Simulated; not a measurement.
# Al started on a Li site in rocksalt LiF, 64 atoms, charge −1

All numbers come from an electronic-structure code (PAW, plane waves, no spin–orbit coupling) at the single k point (¼, ¼, ¼) without its symmetry partners. The atoms were relaxed with PBEsol in a fixed cell; other functionals are single points on those atoms unless said otherwise. The valence top and gap of the host come from its small cell on a dense mesh, with the band extrema sought between the mesh points, lined up by the mean potential, PBEsol gap 9.05 eV, HSE06 gap 11.54 eV. The charge correction uses an assumed dielectric constant of 9.0.

Cell: a = 8.015 Å, b = 8.015 Å, c = 8.015 Å, α = 90.00°, β = 90.00°, γ = 90.00°.

Nearest atoms after relaxation, from the placed atom (for vacancies from the middle of the vacant sites): F at 2.06 Å, F at 2.07 Å, F at 2.12 Å, F at 2.45 Å, Li at 2.61 Å, F at 2.65 Å, Li at 2.67 Å, F at 2.68 Å.

Chemical potentials μ are those of reference phases of the elements at zero temperature by the same functional (the usual solids, diamond for C, grey Sn, and the molecules H2, N2, O2, F2, Cl2, Br2 and S8).

```tsv
functional	E(defect) − E(host) − Σ nμ + q·E_VBM (eV)	monopole (eV)	alignment (eV)	formation energy at E_F = VBM (eV)	moment (μB)	wall time, shared host
PBEsol	14.16	0.28	0.08	14.52	1.0	2.8 min on 7 threads of Neoverse-V2 (relaxation)
HSE06	16.28	0.28	0.08	16.64	1.0	3.3 min on 7 threads of Neoverse-V2
```

Question: How does the monopole term follow by hand for this cubic cell?

Answer: q²·α·e²/(4πε₀)/(2εL) with the Madelung constant α = 2.837 and e²/4πε₀ = 14.40 eV·Å: 1 × 2.837 × 14.40 / (2 × 9.0 × 8.015) = 0.28 eV.

HSE06 one-electron levels near the gap (the ten most localised at most), from the host's valence top, not corrected for the charge's images:

```tsv
level (eV)	spin	filling	atoms sharing it	element of the atom with most weight
6.18	up	1.00	4.7	Al
6.98	down	1.00	4.3	Al
8.86	up	1.00	6.4	Al
10.93	down	0.00	8.4	Al
11.76	up	0.00	11.0	Al
```

All elements are taken at their own reference at once; growth conditions shift these energies, within the limits that competing phases set.

One k point and a cell of this size can leave errors of several tenths of an eV in such numbers.
